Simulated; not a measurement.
A crystal relaxed with r2SCAN has space group Cm (No. 8) and a = 11.146 Å, b = 3.553 Å, c = 6.324 Å, β = 124.5°.

```tsv
atom	site	x	y	z
Ga	2a	0.0101	0.0000	0.6685
Sc	2a	0.2826	0.0000	0.6236
Xx	2a	0.7787	0.0000	0.4421
Xx	2a	0.0371	0.0000	0.3908
Sc	2a	0.0327	0.5000	0.2060
Sc	2a	0.7738	0.0000	0.1014
Xx	2a	0.3027	0.0000	0.9688
Xx	2a	0.0323	0.5000	0.8488
```

r2SCAN gives an indirect gap of 1.75 eV, from Γ to k = (1/3, -0.336, 0.003); the least direct gap is 1.87 eV at Γ. HSE06 gives an indirect gap of 2.49 eV, from Γ to k = (1/3, -0.336, 0.003); the least direct gap is 2.54 eV at Γ. Meshes: r2SCAN 8×8×6, HSE06 4×4×4.

Problem. Which element is Xx?
A. As
B. Bi
C. P
D. N

Solution. D. Xx is N: an ordered 8-atom cell of Sc₃GaN₄ on the wurtzite lattice (Cm) (it has left that coordination). Around Ga lie 4 N at 1.94–2.13 Å; around Sc lie 5 N at 2.06–2.30 Å; around N lie 4 Sc at 2.10–2.26 Å and 1 Ga at 2.13 Å; around N lie 1 Ga at 1.94 Å and 4 Sc at 2.11–2.42 Å; around Sc lie 5 N at 2.11–2.26 Å; around Sc lie 5 N at 2.07–2.42 Å; around N lie 4 Sc at 2.06–2.11 Å; around N lie 2 Ga at 2.05 Å and 3 Sc at 2.22–2.30 Å.

No spin polarisation. The prototype was imposed, so other structures may be more stable.

Where an edge lies off the special points, it is a point of the mesh or the k point where a search put PBE's edge or least direct gap, reused for the other functionals, whose own edges may lie a little apart.

Coordinates of k points refer to the reciprocal vectors of the primitive cell of the runs.

The meshes of the hybrids are coarse, so their gaps aren't converged to the digits shown.

Time and hardware: 6 timed runs behind this (inputs of 8 atoms) needed 20 s to 3.1 min of wall time each (median 2 min), on 4 threads of Arm Neoverse V1. Of these: PBE band structure, 20 s; r2SCAN single point, 32 s; r2SCAN relaxation, 88 s; PBE relaxation, 2.6 min; HSE06 single point, 2.9 min. Launch command: `dft run input.yaml --threads 4 --pin off --max-ram 6451MiB --backend cpu --events-out ev --progress --plain --runs-dir out`. This isn't a like-for-like benchmark. The hosts were shared, and the program was a development build.
